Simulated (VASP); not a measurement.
The system is TiSe2.

```
Ti Se
1.0
     0.00000    3.16696    3.16696
     3.16696    0.00000    3.16696
     3.16696    3.16696    0.00000
Ti Se
1 2
Direct
  0.00000 0.00000 0.00000
  0.25000 0.25000 0.25000
  0.75000 0.75000 0.75000
```

The cell was built by a generator and needn't be a form met in nature.

Base run:

```yaml
Program: VASP 6.6.1
Functional: PBE
Potentials_or_basis: VASP PAW PBE potentials, release 64 (Ti_sv, Se)
Cutoff: 520 eV
k_mesh: 6 × 6 × 6
Occupations: fermi-dirac, width 0.02 eV
Spin: no spin polarisation
```

Its results: band gap on the k mesh none (metal or under the smearing width); pressure 1.0 GPa.

**Question.** The run is repeated on the same cell with these changes: functional from PBE to HSE06; k mesh from 6 × 6 × 6 to 4 × 4 × 4. What comes out?

**Answer.** Band gap on the k mesh none (metal or under the smearing width); pressure -2.8 GPa.

Several settings changed at once, so the effect can't be laid on one alone.

Caveats: some runs use coarse meshes; the PAW data sets were made with another functional, which shifts forces and pressure a little (some runs).

Wall times with 3 atoms in the input: PBE single point, 21 s; HSE06 single point, 28 min. They ran on one MPI rank of Intel Xeon Platinum 8559C (Emerald Rapids). Launch command: `mpirun -np 1 vasp_std > vasp.out`. The times give a sense of scale, and aren't a controlled comparison. The hosts were shared, so the times are rough.
